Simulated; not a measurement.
Crystal: RuCl2.

```
CELL_PARAMETERS angstrom
6.27080 0.00000 0.00000
0.00000 3.84413 0.00000
-0.00309 0.00000 4.42157
ATOMIC_POSITIONS crystal
Ru 0.00000 0.00000 0.00000
Ru 0.50000 0.50000 0.00000
Cl 0.68790 0.00000 0.28890
Cl 0.18790 0.50000 0.28890
Cl 0.31210 0.00000 0.71110
Cl 0.81210 0.50000 0.71110
```

The cell comes from a database or a generator and needn't be the stable form of this composition.

The cell isn't the ideal one: another cell of the same crystal, with 6 atoms.

Base run:

| Property | Result |
| --- | --- |
| Program | unnamed code |
| Functional | r2SCAN |
| Potentials or basis | built-in PAW |
| Cutoff | 500 eV (not typed: the program's choice for these potentials) |
| k mesh | 3 × 5 × 4 |
| Occupations | gaussian, width 0.05 eV |
| Spin | collinear spin, antiferromagnetic start |
| Starting moments | [1.0, -1.0, 0.0, 0.0, 0.0, 0.0] μB |
| Hubbard terms | Ru d U = 3 eV |

Its results: band gap on the k mesh 2.41 eV; pressure 4.3 GPa; net moment 0.00 μB per cell; largest force 2.292 eV/Å.

Task: The run is repeated on the same cell with these changes: functional from r2SCAN to PBE; cutoff from 500 eV (not typed: the program's choice for these potentials) to 420 eV (not typed: the program's choice for these potentials). What comes out?

Result: Band gap on the k mesh 1.79 eV; pressure 2.4 GPa; net moment 0.00 μB per cell; largest force 2.329 eV/Å.

r2SCAN gives the wider gap, since meta-GGAs in the generalised Kohn-Sham scheme recover part of the derivative discontinuity.

Caveats: the magnetic or orbital state may not be the lowest; odd divisions of the mesh miss points on the zone boundary, where band edges often lie, so the gap on the mesh can be too wide; forces of over 1 eV/Å show positions far from the minimum, so gaps and moduli don't describe the material at rest; the PAW data sets come from PBE, with cores solved anew for the run's functional, which leaves a small shift of forces and pressure (some runs); the starting moments weren't kept (some runs).

A k mesh can miss the band edges.

Wall time of the runs with 6 atoms in the input: PBE+U single point, 98 s; r2SCAN+U single point, 8.7 min. They ran on 2 threads of Arm Neoverse V2. Launch command: `dft run input.yaml --threads 2 --pin off --max-ram 5632MiB --backend cpu --events-out ev --progress --plain --runs-dir out`. Each time covers all that its run computed. The hosts were shared with other jobs. The program was a development build.
